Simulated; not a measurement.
Rh, beta-Sn type: geometry optimisation

These are results of DFT, LDA (PW92), plane waves (420 eV) with PAW, scalar-relativistic, not measurements. The PAW files were generated under PBE, with cores re-solved for the functional.

k-point mesh 14×14×9, Fermi-Dirac smearing 0.1 eV, no spin polarisation. Cell and atoms relax.

Starting structure:

```cif
data_structure
_symmetry_space_group_name_H-M 'P 1'
_symmetry_Int_Tables_number 1
_cell_length_a 3.5848
_cell_length_b 3.5848
_cell_length_c 3.5848
_cell_angle_alpha 97.454
_cell_angle_beta 97.454
_cell_angle_gamma 137.779
_cell_volume 28.88
loop_
_atom_site_label
_atom_site_type_symbol
_atom_site_fract_x
_atom_site_fract_y
_atom_site_fract_z
_atom_site_occupancy
Rh1 Rh 0.00000 0.00000 0.00000 1
Rh2 Rh 0.75000 0.25000 0.50000 1
```

The pressure at the start is 3.4 GPa. By how much does the volume change?

From 14.44 to 13.93 Å³ per atom, -3.5 %. The final cell has a = 2.628 Å, b = 7.980 Å, c = 2.658 Å.

The cell has left the beta-Sn structure type; it ends in Cmcm.

How much energy does the relaxation gain?

400.1 meV per atom.

The k-point mesh keeps fewer symmetry operations than the starting structure has, so the cell can leave it.

Timing: the run behind this (2 atoms in its input) took 2.8 min (wall time) on 2 threads (processor not recorded). The program was a development build.
